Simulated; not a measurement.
A crystal relaxed with r2SCAN has space group P4/mmm (No. 123) and a = 3.871 Å, c = 7.657 Å.

```
atom  site       x       y       z
  Sr    2g  0.0000  0.0000  0.7551
  Ge    1c  0.5000  0.5000  0.0000
  Xx    2f  0.0000  0.5000  0.0000
  Xx    2h  0.5000  0.5000  0.7569
  Ti    1d  0.5000  0.5000  0.5000
  Xx    2e  0.0000  0.5000  0.5000
```

With r2SCAN the valence top lies at M and the conduction bottom at Γ, 2.21 eV higher; the smallest vertical gap, at Γ, is 2.74 eV. A second conduction valley, at Z, lies only 1 meV higher, so their order isn't settled. The HSE06 gap is indirect, 3.32 eV (M to Γ), below the direct gap of 3.83 eV at Γ. A second conduction valley, at Z, lies only 1 meV higher, so their order isn't settled. PBE gives an indirect gap of 1.83 eV, from M to Γ; the least direct gap is 2.35 eV at Γ. A second conduction valley, at Z, lies only 1 meV higher, so their order isn't settled. Meshes: r2SCAN 6×6×4, HSE06 4×4×2, PBE 6×6×4. r2SCAN's ε∞ is 4.9 along x and y, 4.7 along z.

**Question.** Which element is Xx?
A. S
B. O
C. Te
D. Se

**Answer.** B. Xx is O: Sr2TiGeO6 on the sites of the cubic perovskite structure (relaxed group P4/mmm). Sr is surrounded by 12 O at 2.69–2.75 Å; Ge is surrounded by 6 O at 1.86–1.94 Å; O is surrounded by 2 Ge at 1.94 Å and 4 Sr at 2.69 Å; O is surrounded by 1 Ge at 1.86 Å and 1 Ti at 1.97 Å and 4 Sr at 2.74 Å; Ti is surrounded by 6 O at 1.94–1.97 Å; O is surrounded by 2 Ti at 1.94 Å and 4 Sr at 2.75 Å.

The calculation is spin-unpolarised, and the structure need not be a phase that has been made.

Spin-orbit coupling is left out.

The meshes of the hybrids are coarse, so their gaps aren't converged to the digits shown.

For a response run the program warns that the ground state's bands aren't all converged, so ε∞ carries an extra error.

Cost: 7 timed runs behind this (inputs of 10 atoms) needed 9.2 s to 1.9 min of wall time each (median 48 s), on 2 threads of AMD EPYC 7R13 (Zen 3), plus one NVIDIA H100 GPU for 3 of the runs. For example: PBE band structure, 9.2 s on 2 threads; r2SCAN single point, 10 s on 2 threads; PBE relaxation, 32 s on 2 threads; r2SCAN relaxation, 48 s on 2 threads; HSE06 single point, 79 s on one NVIDIA H100 GPU, with 2 threads. This isn't a like-for-like benchmark. The hosts were shared with other jobs. The program was a development build.
